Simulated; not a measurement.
All numbers below come from DFT PBE, scalar-relativistic, plane waves, PAW. Settings: cutoff 420 eV, Γ-centred meshes spaced at most about 0.3 Å⁻¹ (2π included), Gaussian smearing. No spin polarisation.

Temperature and zero-point effects are left out.

Task: Order these relaxed structures of HfSiO4 by energy, lowest first, with the energy over the lowest of them.
A.

```xyz
12
Lattice="-3.3228 3.3228 3.0069 3.3228 -3.3228 3.0069 3.3228 3.3228 -3.0069" Properties=species:S:1:pos:R:3 pbc="T T T"
Hf    0.0000    0.0000    0.0000
Hf    0.0000    3.3228    1.5035
Si    0.0000    0.0000    3.0069
Si    3.3228    0.0000    1.5035
O     3.3228    2.0987   -1.0892
O     0.0000    1.2242    1.9177
O     3.3228   -1.2242    2.5927
O     3.3228    1.2242    2.5927
O     1.2242    0.0000    4.0961
O     2.0987    3.3228    1.0892
O     2.0987    0.0000    0.4142
O     4.5470    0.0000    0.4142
```

B.

```xyz
6
Lattice="0.0000 3.5151 3.8723 2.5679 0.0000 3.8723 2.5679 3.5151 0.0000" Properties=species:S:1:pos:R:3 pbc="T T T"
Hf    3.8519    5.2727    5.8084
Si    2.5679    3.5151    3.8723
O     2.5679    5.1872    3.8723
O     2.5679    1.8430    3.8723
O     2.5679    3.5151    5.5617
O     2.5679    3.5151    2.1829
```

Result: A (0 meV/atom), B (754 meV/atom). Forms: A zircon type, I4_1/amd; B F222. Counting O atoms around Hf and Si (those within 1.25 times the shortest such distance or 1.15 times the sum of covalent radii): A has Hf 8, Si 4; B has Hf 8, Si 4. Origin: A, reached from a cell as deposited in COD, among other starts; B, invented. Shaken at random and relaxed again, A came back.

Spin–orbit coupling, which can matter for Hf, is left out. Cells without such a test can be saddle points. Some candidate types were left out of the draw beforehand, so a known form may be missing.
